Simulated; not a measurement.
The calculation used DFT PBE, scalar-relativistic, plane waves, PAW. All cells share a 420 eV cutoff and Γ-centred k meshes spaced about 0.3 Å⁻¹ or finer (0.25 for metals, 2π included). Collinear spin in cells that started with moments and kept them past the coarse steps, no spin elsewhere.

Temperature and zero-point effects are left out. All come from trial cells, and lower structures may exist.

Problem. Which of these relaxed structures of WF5 is the lowest in energy?
1.

```xyz
6
Lattice="-3.6670 3.6670 2.0037 3.6670 -3.6670 2.0037 3.6670 3.6670 -2.0037" Properties=species:S:1:pos:R:3 pbc="T T T"
W     0.0000    0.0000    0.0000
F     5.5624    0.6076    0.0000
F     3.0593    1.8954    2.0037
F    -1.8954    3.0593    2.0037
F     0.6076    1.7715    0.0000
F     0.0000    0.0000    2.0037
```

2.

```xyz
12
Lattice="5.7481 0.0000 0.0000 -2.0922 6.1112 0.0000 -0.7789 -2.4875 6.3909" Properties=species:S:1:pos:R:3 pbc="T T T"
W     2.8687    2.9533    5.1921
W     0.0084    0.6704    1.1988
F     3.6648    3.3176    3.5506
F     2.0693    1.3630    4.6554
F    -1.3746    2.0670    5.7848
F     1.3649    3.9240    4.7591
F     2.7415    4.9802    0.6388
F    -0.7878    0.3061    2.8403
F     0.8077    2.2607    1.7355
F     4.2516    1.5567    0.6062
F     1.5121   -0.3003    1.6319
F     0.1355   -1.3565    5.7522
```

Solution. 2. It has space group P-1 (No. 2); the next, 1, with space group I4/m (No. 87), lies 65 meV/atom higher. Largest moments: 2 no spin, 1 0.4 μB. Counting F atoms around W (those within 1.25 times the shortest such distance or 1.15 times the sum of covalent radii; a plus sign parts nearer from farther groups), the lowest has W 4+2 and the next has W 6.

No dispersion correction is applied, so the spacing and binding between layers, chains or molecules are poorly described (P-1, I4/m), and this can change margins and order among such cells. These runs have no spin–orbit coupling, which can matter for W. Another magnetic order may lie lower. With atoms moved at random, P-1 came back. Without a clear test, and held by symmetry: I4/m. Some structure types and database cells were kept out of the candidates from the start, so a known form may be missing.

Time and hardware: 4 of the runs behind this (PBE cell relaxation; inputs of 6 to 12 atoms) needed 17 to 85 s of wall time each, on one thread of Intel Xeon Platinum 8488C (Sapphire Rapids). Launch command: `dft run input.yaml --threads 1 --pin off --max-ram 2560MiB --backend cpu --events-out ev --progress --plain --runs-dir out`. The hosts were shared, and the program was a development build.
